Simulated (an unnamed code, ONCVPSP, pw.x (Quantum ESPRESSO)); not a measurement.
From atom to crystal: ONCV potential for W (Z = 74)

* Element: tungsten
* Generator: ONCVPSP 4.0.1.1 (patched build)
* Type: optimised norm-conserving Vanderbilt (ONCV)
* Functional: LDA (Perdew-Wang 92)
* Relativity: scalar-relativistic
* Frozen core: [Kr] 4d10 4f14
* Valence charge: 14
* Reference configuration: 5s2 5p6 5d4 6s2
* Partial waves: 5s+6s: rc 1.95 bohr, ncon 4, nbas 8, qcut 6.4 1/bohr, 2 projectors; 5p: rc 1.50 bohr, ncon 4, nbas 9, qcut 7.7 1/bohr, 1 projector; 5d: rc 1.85 bohr, ncon 5, nbas 9, qcut 5.4 1/bohr, 1 projector
* Local potential: polynomial inside 1.00 bohr (lpopt 4, dvloc0 0 Ha)
* Core correction: Teter function, fcfact 4.25, rcfact 1.05

Atomic tests: cutoffs needed: 23 Ha and 28 Ha (the cutoffs (Ha) at which the residual kinetic energy of the hardest occupied pseudo-wave falls to 1 and 0.1 mHa per electron); ghost test: no bound ghost flagged; GHOST(+) flagged for s at 94.8 eV; largest excitation error: +141 meV (all-electron minus pseudo) for 5s2 5p6 5d4 6s0 6p2, out of 4 test configurations.

Crystal test: fcc W in pw.x 7.5, no spin, 14³ k-points, Fermi–Dirac smearing 0.01 Ry, cutoffs 65/260 Ry. The reference is all-electron LAPW (unnamed code) with the same functional, mesh and smearing; V0 and B0 come from Birch–Murnaghan fits to the pressures at five volumes. Errors are pseudo minus all-electron; Δ is the rms difference of the E(V) curves that follow from these fits, minima aligned, over ±6 % about the mean V0. Mesh and smearing are coarse, so the numbers serve the comparison and aren't converged zero-temperature values; the lattice is a test structure that the element need not adopt.

| V (Å³/atom) | P all-electron (GPa) | P pseudo (GPa) |
| --- | --- | --- |
| 14.903 | 17.87 | 9.61 |
| 15.295 | 8.51 | 0.88 |
| 15.687 | 0.24 | -6.84 |
| 16.079 | -7.07 | -13.64 |
| 16.471 | -13.52 | -19.63 |

All-electron: a0 = 3.975 Å (V0 = 15.70 Å³/atom), B0 = 309.7 GPa.

Pseudopotential: mean pressure error (GPa): -7.13; a0 (Å): 3.944; a0 error (%): -0.78; B0 error (%): +2.2; Δ (meV/atom): 24.8. This is a poor potential for the solid.

Q: At the middle volume, how do free energy and pressure move when the wave cutoff is lowered (ecutrho kept at four times it)?

A:

```tsv
cutoff (Ry)	shift of F (meV/atom)	shift of P (GPa)
29	+1676.9	-23.08
39	+583.2	-21.47
52	+46.0	-4.02
```

The run at the middle volume (104 k-points, 6 iterations) took about 29 s on one core of a shared host (Neoverse-N1, 64 threads, 124 GiB, load 57).
